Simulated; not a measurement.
# ZnCu2GeS4: lattice vibrations and screening, part 4 of 4

This session takes ZnCu2GeS4 and sets out to relax the cell, relax to small forces and stress and compute the phonons at Γ and, if it has a gap, its response to an electric field.

DFT PBE, scalar-relativistic, plane waves, PAW.

### Step 5. Tight relaxation for the response runs

The response runs start from a cell at rest, found with their own mesh and filling of the bands.

The input, input.yaml:

```yaml
crystal:
  lattice:
    - [-2.6799784971, 2.6799784971, 5.3246459212]
    - [2.6799784971, -2.6799784971, 5.3246459212]
    - [2.6799784971, 2.6799784971, -5.3246459212]
  atoms:
    - { symbol: Zn, position: [0.75, 0.25, 0.5] }
    - { symbol: Cu, position: [0.5, 0.5, 0.0] }
    - { symbol: Cu, position: [0.25, 0.75, 0.5] }
    - { symbol: Ge, position: [0.0, 0.0, 0.0] }
    - { symbol: S, position: [0.1287375957, 0.1198958404, 0.4951468839] }
    - { symbol: S, position: [0.6247489565, 0.6335907118, 0.5048531161] }
    - { symbol: S, position: [0.8801041596, 0.3752510435, 1.0088417552] }
    - { symbol: S, position: [0.3664092882, 0.8712624043, -0.0088417552] }
basis:
  ecutwfc: 420
kpoints:
  mp_grid: { grid: [10, 10, 10] }
hamiltonian:
  xc: pbe
scf:
  occupations: { method: fixed }
output:
  forces: true
  stress: true
  eigenvalues: true
  write_density: true
  write_potential: true
  elf: true
  volumetric_format: npy
relax:
  adjacent_minimum: "off"
  f_tol: 0.001
  max_steps: 60
  cell: { stress_tol: 0.01 }
```

Launch:

```console
$ dft run input.yaml --threads 4 --pin off --max-ram 10240MiB --backend cpu --events-out ev --progress --plain --runs-dir out
```

What it wrote:

```text
Warning: RAYON_NUM_THREADS=4 ignored (pool sized by the plan → 4); use --threads N
Engine: dft, x86_64-unknown-linux-gnu
Pseudopotentials: kind: paw
Pseudopotential: Zn, paw, valence charge 12, recommended cutoff 420 eV (normal), Zn.paw
Pseudopotential: Cu, paw, valence charge 19, recommended cutoff 420 eV (normal), Cu.paw
Pseudopotential: Ge, paw, valence charge 14, recommended cutoff 420 eV (normal), Ge.paw
Pseudopotential: S, paw, valence charge 6, recommended cutoff 420 eV (normal), S.paw
Functional definition: PBE
  parameter kappa = 0.804
  parameter beta = 0.06672455060314922
  exchange = pbe_x(kappa = kappa, mu = beta*pi^2/3)
  correlation = pbe_c(beta = beta)
Crystal: 8 atoms, lattice volume = 152.972 Å³
Basis set: ecut = 420 eV, 2969 PW (Γ), exchange–correlation on 90×90×90 points (8 copies of the dense FFT grid, shifted against one another)
Bands: 53, of which v1, the nominal top of the filled ones, is band 44 counted from 1 (43 counted from 0)
Symmetry: 4 space group operations
Space group: I-4 (ITA 82), of the structure as read, at distance tolerance 5.3e-5 Å
k-points: 144 of 1000 (time reversal used)
Non-local potential: Zn, projectors of the file, l = 0: 2, l = 1: 2, l = 2: 3, l = 3: 1
Non-local potential: Cu, projectors of the file, l = 0: 3, l = 1: 2, l = 2: 3, l = 3: 1
Non-local potential: Ge, projectors of the file, l = 0: 2, l = 1: 2, l = 2: 3, l = 3: 1
Non-local potential: S, projectors of the file, l = 0: 2, l = 1: 2, l = 2: 2
PAW form: soft (Blöchl's): semilocal exchange-correlation on the pseudo side does not see the compensation charge
PAW one-centre angular grid: Zn, 590 points (default); XC on 64 Gauss nodes
PAW one-centre angular grid: Cu, 590 points (default); XC on 64 Gauss nodes
PAW one-centre angular grid: Ge, 590 points (default); XC on 64 Gauss nodes
PAW one-centre angular grid: S, 110 points (default); XC on 64 Gauss nodes
Initial density: superposition of atomic densities (neutral atoms: chi_scale 0, normalization atom), corrected by the library's trained network
Initial wavefunctions: pseudopotential atomic-orbital guess
Functional: x = pbe(κ = 0.804, μ = 0.2195149727645171), c = pbe(β = 0.06672455060314922)
SCF iter   1: F=—  HF=-24476.288124 eV  |F-HF|=—  |Δ(HF+E_count)|=         —  Δρ=8.53e-4  dr2=7.13e-4  ethr=1.77e-3  ⟨swp⟩=5.0  Hψ=24566  notcnv=0  defer=911
preconditioner: auto → Resta (q_TF=auto, 2.488 Å⁻¹)  ε∞=5.6  [insulator: Δε(μ)=0.469 eV  Ē_g=11.934 eV  n_scr=36 (ndim 8)  ℏωp=25.5 eV  f_vac=0.039  ε∞_Penn≈5.6]
SCF iter   2: F=—  HF=-24476.289227 eV  |F-HF|=—  |Δ(HF+E_count)|=   1.10e-3  Δρ=6.41e-4  dr2=3.35e-4  ethr=8.11e-7  ⟨swp⟩=3.0  Hψ=17212  notcnv=0  defer=1006
SCF iter   3: F=—  HF=-24476.289350 eV  |F-HF|=—  |Δ(HF+E_count)|=   1.23e-4  Δρ=5.24e-4  dr2=2.90e-4  ethr=3.81e-7  ⟨swp⟩=2.0  Hψ=13509  notcnv=0  defer=995
SCF iter   4: F=—  HF=-24476.289460 eV  |F-HF|=—  |Δ(HF+E_count)|=   1.10e-4  Δρ=1.32e-4  dr2=1.94e-5  ethr=3.30e-7  ⟨swp⟩=2.0  Hψ=9380  notcnv=0  defer=923
SCF iter   5: F=—  HF=-24476.289533 eV  |F-HF|=—  |Δ(HF+E_count)|=   7.32e-5  Δρ=6.84e-5  dr2=6.34e-6  ethr=2.20e-8  ⟨swp⟩=2.0  Hψ=10851  notcnv=0  defer=681
SCF iter   6: F=—  HF=-24476.289535 eV  |F-HF|=—  |Δ(HF+E_count)|=   1.85e-6  Δρ=5.92e-5  dr2=4.11e-6  ethr=7.21e-9  ⟨swp⟩=2.0  Hψ=10832  notcnv=0  defer=682
SCF iter   7: F=—  HF=-24476.289535 eV  |F-HF|=—  |Δ(HF+E_count)|=   3.46e-7  Δρ=2.18e-5  dr2=6.83e-7  ethr=4.67e-9  ⟨swp⟩=2.3  Hψ=12795  notcnv=0  defer=685
SCF iter   8: F=—  HF=-24476.289535 eV  |F-HF|=—  |Δ(HF+E_count)|=   1.33e-7  Δρ=8.74e-6  dr2=1.17e-7  ethr=7.76e-10  ⟨swp⟩=2.0  Hψ=10851  notcnv=0  defer=686
SCF iter   9: F=-24476.289535 eV  HF=-24476.289535 eV  |F-HF|=9.86e-9  |Δ(HF+E_count)|=   1.19e-7  Δρ=5.42e-6  dr2=3.34e-8  ethr=1.14e-10  ⟨swp⟩=14.9  Hψ=55973  notcnv=0
SCF 1 converged in 9 iterations: F = -24476.289535 eV  dr2 = 3.34e-8
relax step   1: F+E_penalty+E_count = -24476.28953544 eV  Δ(F+E_penalty+E_count) = +0.000e0 eV  max|allowed force component| = 4.605e-4 eV/Å  Δτ_max = 0.0000 Å  P = -0.001 GPa  Ω = 152.972 Å³  (9 SCF iters, dr2 threshold 1.00e-7 eV, accepted)
Initial density: handed on by an earlier stage of this run
Initial wavefunctions: pseudopotential atomic-orbital guess (no wavefunctions were taken with the density)
iter 1 solved again at ethr=1.42e-7 eV; its pass at ethr=3.10e-3 eV (dr2=1.25e-4 eV) is discarded
SCF iter   1: F=—  HF=-24476.289466 eV  |F-HF|=—  |Δ(HF+E_count)|=         —  Δρ=5.45e-6  dr2=3.35e-8  ethr=1.42e-7  ⟨swp⟩=3.0  Hψ=44040  notcnv=0  defer=1006
eigensolver tolerance schedule: the retry pair's looser diagonalisation over-reported the residual by 3738.13 of it (diagonalisation noise at 0.21 of the residual, at the tolerance the schedule requests for it); recorded, not acted on — ethr = c·dr2/N_el stays at c = 1.0e-1
preconditioner: auto → Resta (q_TF=auto, 2.488 Å⁻¹)  ε∞=5.6  [insulator: Δε(μ)=0.472 eV  Ē_g=11.937 eV  n_scr=36 (ndim 8)  ℏωp=25.5 eV  f_vac=0.039  ε∞_Penn≈5.6]
SCF iter   2: F=—  HF=-24476.289535 eV  |F-HF|=—  |Δ(HF+E_count)|=   6.92e-5  Δρ=4.86e-6  dr2=2.76e-8  ethr=3.80e-11  ⟨swp⟩=2.9  Hψ=14928  notcnv=0  defer=904
SCF iter   3: F=—  HF=-24476.289535 eV  |F-HF|=—  |Δ(HF+E_count)|=   2.75e-9  Δρ=2.37e-6  dr2=8.06e-9  ethr=3.13e-11  ⟨swp⟩=2.0  Hψ=13259  notcnv=0  defer=904
SCF iter   4: F=—  HF=-24476.289535 eV  |F-HF|=—  |Δ(HF+E_count)|=   4.86e-9  Δρ=1.16e-6  dr2=2.42e-9  ethr=9.16e-12  ⟨swp⟩=2.0  Hψ=10851  notcnv=0  defer=904
SCF iter   5: F=—  HF=-24476.289535 eV  |F-HF|=—  |Δ(HF+E_count)|=   1.73e-9  Δρ=6.41e-7  dr2=7.15e-10  ethr=2.75e-12  ⟨swp⟩=2.0  Hψ=11129  notcnv=0  defer=904
SCF iter   6: F=—  HF=-24476.289535 eV  |F-HF|=—  |Δ(HF+E_count)|=  3.53e-10  Δρ=6.13e-7  dr2=4.31e-10  ethr=1.00e-12  ⟨swp⟩=2.0  Hψ=10073  notcnv=0  defer=904
SCF iter   7: F=—  HF=-24476.289535 eV  |F-HF|=—  |Δ(HF+E_count)|=  1.82e-11  Δρ=2.56e-7  dr2=8.36e-11  ethr=1.00e-12  ⟨swp⟩=2.0  Hψ=8841  notcnv=0  defer=904
SCF iter   8: F=—  HF=-24476.289535 eV  |F-HF|=—  |Δ(HF+E_count)|=  1.82e-11  Δρ=8.38e-8  dr2=7.64e-12  ethr=1.00e-12  ⟨swp⟩=1.0  Hψ=7107  notcnv=0  defer=904
SCF iter   9: F=-24476.289535 eV  HF=-24476.289535 eV  |F-HF|=1.46e-11  |Δ(HF+E_count)|=  7.28e-12  Δρ=4.04e-8  dr2=1.94e-12  ethr=1.00e-12  ⟨swp⟩=12.3  Hψ=41942  notcnv=0
SCF 2 converged in 9 iterations: F = -24476.289535 eV  dr2 = 1.94e-12
relax step   2: F+E_penalty+E_count = -24476.28953546 eV  Δ(F+E_penalty+E_count) = -2.334e-8 eV  max|allowed force component| = 4.402e-4 eV/Å  Δτ_max = 0.0000 Å  P = -0.001 GPa  Ω = 152.972 Å³  stress off target by 1.19e-3 GPa  SCF on the basis re-selected at this cell (its energy is not comparable with the rows above)  (9 SCF iters)
basis re-selected at this cell: Δ(F+E_penalty+E_count) = -2.334e-8 eV, ΔP = +0.000 GPa vs the last step (what re-selecting the basis moved, of the pressure what is left beyond the Pulay correction that the steps carried, after the strain that the cell walked since its last selection, with what the two solves' SCF thresholds leave and, on support functions, any second-order correction that the steps lacked; it is no measure of the basis error at this ecutwfc). This SCF's stress stands 1.19e-3 GPa from its target on what of the cell is left free (relax.cell.stress_tol is 1.00e-2 GPa) and its largest allowed force component is 4.40e-4 eV/Å (relax.f_tol is 1.00e-3 eV/Å): within both
SCF converged after 9 iterations
Free energy (F): -24476.289535 eV
Harris-Foulkes:  -24476.289535 eV  (|F-HF|=1.46e-11)
Internal energy: -24476.289535 eV  (E = F + TS)
E sigma→0 (E₀):  -24476.289535 eV
Fermi energy:    7.843802 eV
--- Per-component energies (eV) ---
  E_band       = -1158.741412
  E_kinetic    = 1269.003417
  E_local      = -16324.978865  (includes V_loc(G=0)·N_el)
  E_nonlocal   = 1941.540999
  E_hartree    = 7153.354028
  E_xc         = -777.488232
  E_vxc        = -693.846508  (∫ρ·V_xc dr)
  E_paw        = -9588.017735  (= ΣΔE_a)
  E_vpaw       = -1657.169046  (= ΣTr[D̂ρ^β])
  E_aug_tail   = 0.000433  (compensation charges beyond the density's cutoff)
  E_ewald      = -8149.703580
  E_smearing   = -0.000000  (= −TS)
  E_closure    = 0.000000  (closes the sum)
  Σ components = -24476.289535   (vs F -24476.289535, Δ=0.00e0)
--- Forces (eV/Å), atoms counted from 1 ---
  atom   1  Zn    -0.00000000    -0.00000000     0.00000000
  atom   2  Cu    -0.00000000    -0.00000000     0.00000000
  atom   3  Cu    -0.00000000     0.00000000     0.00000000
  atom   4  Ge    -0.00000000     0.00000000     0.00000000
  atom   5  S      0.00002919     0.00044019     0.00010445
  atom   6  S     -0.00002919    -0.00044019     0.00010445
  atom   7  S      0.00044019    -0.00002919    -0.00010445
  atom   8  S     -0.00044019     0.00002919    -0.00010445
  max |Σ_I F_I| component: 3.56e-17 eV/Å
--- Stress (GPa, compression-positive) ---
       -0.001192      -0.000000      -0.000000
        0.000000      -0.001192      -0.000000
       -0.000000      -0.000000       0.000498
  P = ⅓ Tr σ = -0.0006 GPa (-0.006 kbar)
--- Band table (eV; the first three rows and the last of 144) ---
  k-point 0: bands = ["-103.8542", "-103.8312", "-61.2907", "-61.2625", "-61.2625", "-61.2250", "-61.1965", "-61.1965", "-17.7422", "-17.7406", "-17.7406", "-17.7052", "-17.7034", "-7.0114", "-5.2513", "-5.2504", "-5.2504", "-1.0984", "0.7131", "0.7954", "0.7954", "0.7978", "0.8664", "2.2273", "2.7411", "2.8373", "3.0125", "3.0125", "3.2813", "4.1584", "4.1584", "4.5551", "4.6179", "4.6179", "5.7375", "5.7694", "5.9679", "6.2083", "6.2603", "6.2603", "6.4133", "7.7556", "7.7556", "7.8438", "8.3158", "9.8643", "10.6670", "11.6214", "11.6214", "12.5172", "12.5734", "12.9935", "12.9935"]
  k-point 1: bands = ["-103.8542", "-103.8312", "-61.2907", "-61.2625", "-61.2624", "-61.2250", "-61.1965", "-61.1965", "-17.7422", "-17.7406", "-17.7406", "-17.7052", "-17.7034", "-6.9598", "-5.3066", "-5.2818", "-5.2505", "-1.0504", "0.7181", "0.7790", "0.7883", "0.8116", "0.8715", "2.1507", "2.5864", "2.7474", "3.0380", "3.1715", "3.4872", "4.0849", "4.1662", "4.4948", "4.6201", "4.6478", "5.7618", "5.8020", "5.9964", "6.1084", "6.2125", "6.3555", "6.4837", "7.2899", "7.7254", "7.7335", "8.7537", "10.1184", "10.8639", "11.5628", "11.6018", "12.3731", "12.7540", "12.9748", "13.2812"]
  k-point 2: bands = ["-103.8542", "-103.8312", "-61.2908", "-61.2625", "-61.2625", "-61.2250", "-61.1965", "-61.1965", "-17.7423", "-17.7406", "-17.7406", "-17.7052", "-17.7033", "-6.8150", "-5.4398", "-5.3611", "-5.2611", "-0.9555", "0.7226", "0.7621", "0.7828", "0.8317", "0.8799", "1.8864", "2.3926", "2.7620", "2.9852", "3.4578", "3.7735", "4.0176", "4.1391", "4.3431", "4.6683", "4.7423", "5.8188", "5.8867", "6.0121", "6.1099", "6.1703", "6.4646", "6.6104", "6.8542", "7.4334", "7.6644", "9.0916", "10.6423", "11.1601", "11.4749", "11.6688", "12.5086", "12.8579", "13.1179", "13.4656"]
  k-point 143: bands = ["-103.8542", "-103.8311", "-61.2908", "-61.2624", "-61.2624", "-61.2250", "-61.1965", "-61.1965", "-17.7422", "-17.7405", "-17.7405", "-17.7052", "-17.7034", "-6.6112", "-5.8941", "-5.2639", "-5.2639", "-0.9202", "0.6988", "0.7461", "0.7461", "0.8407", "1.0272", "1.8563", "3.0649", "3.2681", "3.3235", "3.3235", "3.3732", "4.1907", "4.1907", "4.5155", "4.6616", "4.6616", "5.5107", "5.8887", "5.9491", "6.0528", "6.6034", "6.6792", "6.6792", "6.8723", "6.9877", "6.9877", "9.2767", "10.0237", "10.0237", "10.2924", "10.9865", "11.5623", "12.0088", "12.3405", "14.2859"]
--- Relaxed structure (1 steps of the walk, 1 accepted, 1 SCFs on fresh bases) ---
  F+E_penalty+E_count = -24476.28953546 eV   max|allowed force component| = 4.402e-4 eV/Å   (the final SCF, on the basis selected at the relaxed cell)
  cell:  # Å, volume = 152.9725 Å³
    - [-2.6799784971, 2.6799784971, 5.3246459212]
    - [2.6799784971, -2.6799784971, 5.3246459212]
    - [2.6799784971, 2.6799784971, -5.3246459212]
  atoms:
    - { symbol: Zn, position: [0.75, 0.25000000000000006, 0.5] }
    - { symbol: Cu, position: [0.5, 0.5, 0.0] }
    - { symbol: Cu, position: [0.25000000000000006, 0.75, 0.5] }
    - { symbol: Ge, position: [0.0, 0.0, 0.0] }
    - { symbol: S, position: [0.12873759567499998, 0.11989584042500002, 0.49514688390000006] }
    - { symbol: S, position: [0.6247489565250001, 0.6335907117750001, 0.5048531161] }
    - { symbol: S, position: [0.8801041595750001, 0.3752510434750001, 1.00884175525] }
    - { symbol: S, position: [0.3664092882250001, 0.871262404325, -0.008841755250000055] }
```

It took 2.2 min on 4 threads of AMD EPYC (Zen 3), shared host; peak memory 1.2 GiB.

Relaxation path:

| step | E - E(step 1) (eV/cell) | largest force component (eV/Å) | pressure (GPa) | volume (Å³) |
| --- | --- | --- | --- | --- |
| 1 | 0.0000 | 0.0005 | 0.00 | 152.97 |
| 2 | 0.0000 | 0.0004 | 0.00 | 152.97 |

Step 1 is the start. Step 2 repeats the geometry before it on a plane-wave basis chosen anew for that cell, so its energy need not be comparable with the rows above.

Lengths and angles in the start's conventional setting:

|  | before | after | change |
| --- | --- | --- | --- |
| a (Å) | 5.360 | 5.360 | 0.0 % |
| b (Å) | 5.360 | 5.360 | 0.0 % |
| c (Å) | 10.649 | 10.649 | 0.0 % |
| volume (Å³/atom) | 19.12 | 19.12 | 0.0 % |
| shortest distance (Å) | 2.290 | 2.290 | 0.0 % |
| space group (0.01 Å) | I-4 | I-4 | same |

Forces and stress were held to the start's 4 operations: a distortion of lower symmetry was not tested.

Axes a, b and c in the maps are those of this run's conventional cell (a, b, c = 5.360, 5.360, 10.649 Å).

Density in a lattice plane of the grid's cell (edges 5.36 and 10.65 Å, at 0.000 of the third edge), which holds Zn and Cu and Ge.

Ten even steps from ' ' (0.02 e/Å³) to '@' (61.75 e/Å³):
```
                        
                        
                        
                        
          ..**..        
                        
                        
                        
..                      
@@::                  ::
..                      
                        
                        
            ..          
          ::@@::        
            ..          
                        
                        
                        
@@..                  ..
```
Columns run along the first of these edges and rows up along the second, over one cell in 12 and 20 even steps from the bottom left corner. Atoms in the plane (fractional): Zn at (0.50, 0.75), Cu at (0.00, 0.50), Cu at (0.50, 0.25), Ge at (0.00, 0.00).

ELF in the same plane.

Ten even steps from ' ' (0.00) to '@' (0.91):
```
..--==--..      ..--==--
--==++++==..  ..==++++==
....==++==::..::==++==..
    ::--::..  ..::--::  
      ....      ....    
    ..::....  ....::..  
....--==--......--==--..
....--====..  ..====--..
--::..::..      ..::..::
@@++....          ....++
--::..::..      ..::..::
....--++==......==++--..
....--==--......--==--..
    ..::..::--::..::..  
      ....==@@==....    
    ::::..::--::..::::  
..::==++==......==++==::
--==++++==::..::==++++==
..--==--..      ..--==--
--  --::          ::--  
```
Columns run along the first of these edges and rows up along the second, over one cell in 12 and 20 even steps from the bottom left corner. Atoms in the plane (fractional): Zn at (0.50, 0.75), Cu at (0.00, 0.50), Cu at (0.50, 0.25), Ge at (0.00, 0.00).

Both are smooth fields of the valence electrons: close to the nuclei they are not physical.

Outside the cores ELF peaks at 0.90 on the S–Cu line, 0.8 Å from S; 0.90 on the S–Zn line, 0.9 Å from S; 0.85 on the S–Ge line, 0.8 Å from S.

### Step 6. Zone-centre modes

Edit input.yaml of step 5 so:

```diff
@@ -13,3 +13,3 @@
     - { symbol: S, position: [0.8801041596, 0.3752510435, 1.0088417552] }
-    - { symbol: S, position: [0.3664092882, 0.8712624043, -0.0088417552] }
+    - { symbol: S, position: [0.3664092882, 0.8712624043, -0.0088417553] }
 basis:
@@ -23,13 +23,7 @@
 output:
-  forces: true
-  stress: true
   eigenvalues: true
-  write_density: true
-  write_potential: true
-  elf: true
-  volumetric_format: npy
-relax:
-  adjacent_minimum: "off"
-  f_tol: 0.001
-  max_steps: 60
-  cell: { stress_tol: 0.01 }
+phonons:
+  method: dfpt
+  dielectric: true
+  rigid_motions: translations
+  eigenvectors: true
```

Launch:

```console
$ dft run input.yaml --threads 4 --pin off --max-ram 10240MiB --backend cpu --events-out ev --progress --plain --runs-dir out
```

What it wrote, shortened:

```text
Warning: RAYON_NUM_THREADS=4 ignored (pool sized by the plan → 4); use --threads N
[...]
[... 6 set-up lines as earlier in the session ...]
[...]
Crystal: 8 atoms, lattice volume = 152.972 Å³
Basis set: ecut = 420 eV, 2969 PW (Γ), exchange–correlation on 90×90×90 points (8 copies of the dense FFT grid, shifted against one another)
[...]
WARN: field response: inside a basis, on 10×10×10 points, memory doesn't hold the 12×12×14 that were asked: take ε∞, Z* and everything formed from them with what they may err, as stated (eps_inf_uncertainty, zstar_uncertainty_e), and compare with field_mesh: kpoints on a denser kpoints.mp_grid
WARN: field response: ε∞ stands inside a basis, on 10×10×10 points; the force constants stand on the 10×10×10 k-mesh, whose period is 11.38 times the interband length at k = (0.0000, 0.0000, 0.0000), direct gap 0.472 eV, under 14: take them and everything formed from them as unconverged, [...]
        319.94      1             2.3003
        333.84      1             6.2092
        343.13      1             6.9016
        349.36      1             9.4190
  optical modes at Γ + LO–TO along q̂ = [0.0000, 0.0000, 1.0000]:
      ω (cm⁻¹)  modes    IR ((D/Å)²/amu)
         77.91      2             0.0071
         93.59      1             0.0552
        102.95      1             0.0070
        111.00      2             0.1379
        158.11      2             0.3592
        182.33      1             0.2981
        254.30      1             3.5483
        255.81      2             8.0118
        282.70      1             0.0000
        283.67      1             0.0000
        284.21      2             6.9038
        315.11      1             0.0000
        323.09      1             0.9314
        333.84      2            12.4184
        360.07      1            10.5910
```

Caution: the log finds the k mesh too coarse for the linear response, so force constants, frequencies or the response to a field are not converged.

Wall time 2.4 h (4 threads of AMD EPYC (Zen 3), shared host); peak memory 8.3 GiB.

Optical levels at the zone centre, without the three acoustic modes (i: imaginary):

| cm⁻¹ | modes | IR intensity ((D/Å)²/amu) |
| --- | --- | --- |
| 78 | 2 | 0.01 |
| 93 | 1 | 0.09 |
| 103 | 1 | 0.01 |
| 111 | 2 | 0.14 |
| 158 | 2 | 0.36 |
| 181 | 1 | 0.62 |
| 242 | 1 | 5.50 |
| 256 | 2 | 8.01 |
| 283 | 1 | 0.00 |
| 284 | 1 | 0.00 |
| 284 | 2 | 6.90 |
| 315 | 1 | 0.00 |
| 320 | 1 | 2.30 |
| 334 | 2 | 12.42 |
| 343 | 1 | 6.90 |

Displacements in the lowest optical mode (78 cm⁻¹), eigenvector over the root of the mass, scaled so that the longest move is 1. It is one member of a degenerate level, so its direction within the level is arbitrary.

```
atom      x      y      z
 Zn1  -0.21  -0.48   0.00
 Cu2  -0.11   0.99   0.00
 Cu3   0.50  -0.66   0.00
 Ge4  -0.13   0.16   0.00
  S5   0.33  -0.09   0.23
  S6   0.33  -0.09  -0.23
  S7  -0.37   0.07   0.21
  S8  -0.37   0.07  -0.21
```

Displacements in the highest mode (343 cm⁻¹), eigenvector over the root of the mass, scaled so that the longest move is 1.

```
atom      x      y      z
 Zn1   0.00   0.00   0.04
 Cu2   0.00   0.00  -0.01
 Cu3   0.00   0.00  -0.04
 Ge4   0.00   0.00  -0.80
  S5  -0.57  -0.68   0.46
  S6   0.57   0.68   0.46
  S7   0.68  -0.57   0.46
  S8  -0.68   0.57   0.46
```

### Step 7. Outcome

The summary covers parts 1 to 4. Changes of volume or cell count from the first structure of part 1.

| quantity | value |
| --- | --- |
| relaxed cell (conventional) | a = 5.360 Å, b = 5.360 Å, c = 10.649 Å, α = 90.00°, β = 90.00°, γ = 90.00° |
| space group (0.01 Å) | I-4 (No. 82) |
| volume | 19.12 Å³/atom |
| formation energy (elements from runs with the same settings, not shown) | -0.46 eV/atom |
| optical modes at Γ (without the LO field) | 78 to 343 cm⁻¹ |

**Reading.** The cell grew by 13.1 % in volume on relaxing. No zone-centre mode is imaginary. That tests stability at Γ alone. These are transverse frequencies: in a polar insulator the field of longitudinal modes, left out here, lifts some of them.
